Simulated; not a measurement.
A generator proposed this cell of TbS.

```
Tb S
1.0
     0.00000    3.13117    3.13117
     3.13117    0.00000    3.13117
     3.13117    3.13117    0.00000
Tb S
1 1
Cartesian
  0.0000 0.0000 0.0000
  4.6968 4.6968 4.6968
```

All numbers below come from an electronic-structure code, DFT PBE, scalar-relativistic, plane waves, PAW, and for the lanthanide a 4f-in-core norm-conserving potential. Settings: cutoff 690 eV, Γ-centred mesh 6×6×6 on the computed 2-atom cell, Gaussian smearing of 0.10 eV; no spin polarisation.

Formation energies are uncorrected and refer to the elements' standard structures at the same level.

Question: Estimate its pressure, forces and energy as it stands.

Answer: The pressure is -3.3 GPa (it wants to contract), the largest force is 0.00 eV/Å (symmetry fixes the atoms), and the energy is −1.55 eV/atom against the elements. The shortest distance is 2.71 Å.

Question: Is it a good guess?

Answer: A good one: relaxing gains under 0.1 eV/atom (the start's value is from the coarse mesh, so the gain is rough) in 5 ionic steps and ends at −1.57 eV/atom on the finer mesh. The symmetry stays F-43m (No. 216). The end has the zinc blende type. The volume per atom shrinks by 5.7 %, from 30.7 to 28.9 Å³. The shortest distance goes from 2.71 Å (Tb–S) to 2.66 Å (Tb–S). Conventional cell: a = 6.141 Å. Tb has 4 S at 2.66 Å; S is surrounded by 4 Tb at 2.66 Å.

The last run used a 16×16×16 mesh for its 2-atom cell and Gaussian smearing of 0.10 eV. An odd number of valence electrons (the lanthanide is held trivalent, its 4f shell in the core) allows no gap without spin; another valence of the lanthanide, a larger cell or a magnetic state could open one. The reference form of S is held partly by dispersion forces, which this level lacks. The relaxation can't lower the symmetry of the start, and the grade says only how near the guess is to its own end. Symmetry constrained the relaxation, so the result can be a saddle point. Another cell of TbS relaxed alike, in Fm-3m, lies 0.43 eV/atom lower, so this cell isn't the stable form at this level.

The lanthanide is trivalent by construction, without f bands, f moments or other valences. The reference runs of the other elements, and any phases without the lanthanide, used 420 eV, which shifts energies against them by under 10 meV/atom. The lanthanide's reference is the lowest of its hcp, dhcp and fcc cells.

Wall times with 2 atoms in the input, where recorded: PBE single point, 2.6 s; PBE cell relaxation (2 runs), 43 s to 3 min each. They ran on one thread of Intel Xeon at 2.7 GHz. Launch command: `dft run input.yaml --threads 1 --pin off --max-ram 2560MiB --backend cpu --events-out ev --progress --plain --runs-dir out`. This isn't a like-for-like benchmark. The hosts were shared, and the program was a development build.
